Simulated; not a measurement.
# Relaxing CoSn2

Theory: DFT r2SCAN, scalar-relativistic, plane waves, PAW. Cutoff 500 eV, Γ-centred k mesh, Gaussian smearing, collinear spin, first started from parallel moments.

The start puts CoSn2 on the cubic Laves (C15) structure type (Fd-3m, No. 227), with Co in place of Mg, Sn in place of Cu, at a guessed volume.

```
CELL_PARAMETERS angstrom
0.00000 3.81597 3.81597
3.81597 0.00000 3.81597
3.81597 3.81597 0.00000
ATOMIC_POSITIONS crystal
Co 0.00000 0.00000 0.00000
Co 0.25000 0.25000 0.25000
Sn 0.62500 0.62500 0.62500
Sn 0.12500 0.62500 0.62500
Sn 0.62500 0.62500 0.12500
Sn 0.62500 0.12500 0.62500
```

Cell and atoms relax at zero pressure; the relaxation can't lower the symmetry of the start. After a coarse first stage the cell is made exact in the group found at 0.06 Å.

Energies over the elements count from the elements' standard structures at the same level, with no empirical corrections.

(1) What does it relax into?

(2) What are its volume, energy, gap and moment?

Answers

(1) It keeps Fd-3m (No. 227). The result still has the cubic Laves (C15) structure. Conventional cell: a = 8.471 Å. Around Co lie 12 Sn at 3.51 Å and 4 Co at 3.67 Å; Sn is coordinated by 6 Sn at 2.99 Å and 6 Co at 3.51 Å.

```cif
data_structure
_symmetry_space_group_name_H-M 'Fd-3m:1'
_symmetry_Int_Tables_number 227
_cell_length_a 8.4709
_cell_length_b 8.4709
_cell_length_c 8.4709
_cell_angle_alpha 90.000
_cell_angle_beta 90.000
_cell_angle_gamma 90.000
_cell_volume 607.84
loop_
_atom_site_label
_atom_site_type_symbol
_atom_site_symmetry_multiplicity
_atom_site_Wyckoff_symbol
_atom_site_fract_x
_atom_site_fract_y
_atom_site_fract_z
_atom_site_occupancy
Co1 Co 8 b 0.00000 0.00000 0.50000 1
Sn1 Sn 16 c 0.12500 0.12500 0.12500 1
```

(2) The volume per atom is 25.33 Å³. The density is 6.48 g/cm³ and the energy over the elements is 1.04 eV/atom. The gap on the 8×8×8 mesh is 0 eV (a metal) and the net moment per atom is 0.70 μB. The largest site moment is 2.12 μB.

The final run used a 8×8×8 mesh on its 6-atom cell and 0.10 eV smearing. For metals, differences of a few meV/atom aren't resolved. The magnetic state reached may not be the lowest. A structure relaxed within its symmetry needn't be a true minimum. The steps took about 6 core-minutes in all.